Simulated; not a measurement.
## What a trial cell of Cu₃B relaxes into

Level of theory: DFT PBE, scalar-relativistic, plane waves, PAW. Cutoff 420 eV, Gaussian smearing, Γ-centred meshes. Cell and atoms relax first on a coarse mesh, the cell is then made exact in the group found at 0.06 to 0.08 Å, and last on a converged mesh; the steps can't lower the symmetry of their start. No spin polarisation.

A trial structure of Cu₃B was built thus: species swapped into a database cell of CuAu3 (Pm-3m, No. 221), with B on the Cu sites and Cu on the Au sites. Its size is a rough estimate.

```yaml
crystal:
  lattice:
    - [3.41035, 0.00000, 0.00000]
    - [0.00000, 3.41035, 0.00000]
    - [0.00000, 0.00000, 3.41035]
  atoms:
    - { symbol: Cu, position: [0.00000, 0.50000, 0.50000] }
    - { symbol: Cu, position: [0.50000, 0.00000, 0.50000] }
    - { symbol: Cu, position: [0.50000, 0.50000, 0.00000] }
    - { symbol: B, position: [0.00000, 0.00000, 0.00000] }
```

Formation energies are uncorrected and refer to the elements' standard structures at the same level.

Problem. Where does the relaxation end?

Solution. The symmetry stays Pm-3m (No. 221). The end has the Cu3Au (L1_2) type. The volume per atom grows by 4.9 %, from 9.9 to 10.4 Å³. The shortest distance goes from 2.41 Å (Cu–B and Cu–Cu) to 2.45 Å (Cu–B and Cu–Cu). Conventional cell: a = 3.465 Å. Cu is surrounded by 4 B at 2.45 Å and 8 Cu at 2.45 Å; B has 12 Cu at 2.45 Å.

```
CELL_PARAMETERS angstrom
3.46534 0.00000 0.00000
0.00000 3.46534 0.00000
0.00000 0.00000 3.46534
ATOMIC_POSITIONS crystal
Cu 0.00000 0.50000 0.50000
Cu 0.50000 0.00000 0.50000
Cu 0.50000 0.50000 0.00000
B 0.00000 0.00000 0.00000
```

Problem. How does it come out in energy, and is it a metal?

Solution. The formation energy is +0.43 eV/atom and the gap on the 10×10×10 mesh of the 4-atom cell is 0 eV (a metal).

A positive value: parting into the elements would lower its energy.

The last run used Gaussian smearing of 0.10 eV. Symmetry constrained the relaxation, so the result can be a saddle point. Another cell of the same search, in P-6m2, lies 134 meV/atom lower, so this cell isn't the stable form at this level.

Run times: 3 of the runs behind this (PBE cell relaxation; inputs of 4 atoms) took 21 s to 4.8 min of wall time each, on one thread of Intel Xeon at 2.5 GHz (Skylake/Cascade Lake). Launch command: `dft run input.yaml --threads 1 --pin off --max-ram 2560MiB --backend cpu --events-out ev --progress --plain --runs-dir out`. The hosts were shared, and the program was a development build.
